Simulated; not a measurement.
**Kick test of a cell of Ta3TiGe8**

It was reached by relaxing an invented guess, and it needn't be the stable form of this composition.

These are results of DFT PBE, scalar-relativistic, plane waves, PAW, not measurements. Settings: cutoff 420 eV, Γ-centred mesh 8×8×4 on the computed 12-atom cell, Gaussian smearing of 0.10 eV; no spin polarisation.

The cell below (12 atoms, space group C222 (No. 21)) is relaxed within its symmetry.

```
Ti Ta Ge
1.0
     2.52271   -4.44935    0.00000
     2.52271    4.44935    0.00000
     0.00000    0.00000    8.76971
Ti Ta Ge
1 3 8
Direct
  0.50000 0.50000 0.50000
  0.00000 0.00000 0.00000
  0.00000 0.50000 0.25096
  0.50000 0.00000 0.74904
  0.50000 0.50000 0.83921
  0.00000 0.00000 0.34120
  0.00000 0.50000 0.90935
  0.50000 0.00000 0.41497
  0.00000 0.50000 0.58503
  0.50000 0.00000 0.09065
  0.50000 0.50000 0.16079
  0.00000 0.00000 0.65880
```

For the test it was strained at random (σ = 1.5 % a component), the atoms were moved at random (σ = 0.15 Å), and all was relaxed again on a coarse 6×6×4 mesh (in the run’s order of axes) with 0.20 eV smearing, with no symmetry imposed.

Spin–orbit coupling, which can matter for Ta, is left out.

**Question.** Does it come back?

**Answer.** It returns, within 1 meV/atom of the unmoved cell on that mesh and with the same symmetry when read at 0.1 Å. No instability shows in this cell; modes of other wave vectors, which need another repeat, aren't tested.

Wall time of the runs with 12 atoms in the input, where recorded: PBE single point, 18 s; PBE cell relaxation (2 runs), 2.7 to 5.4 min each. They ran on 4 threads of Arm Neoverse V2. Launch command: `dft run input.yaml --threads 4 --pin off --max-ram 8192MiB --backend cpu --events-out ev --progress --plain --runs-dir out`. Each time covers all that its run computed. The hosts were shared with other jobs. The program was a development build.
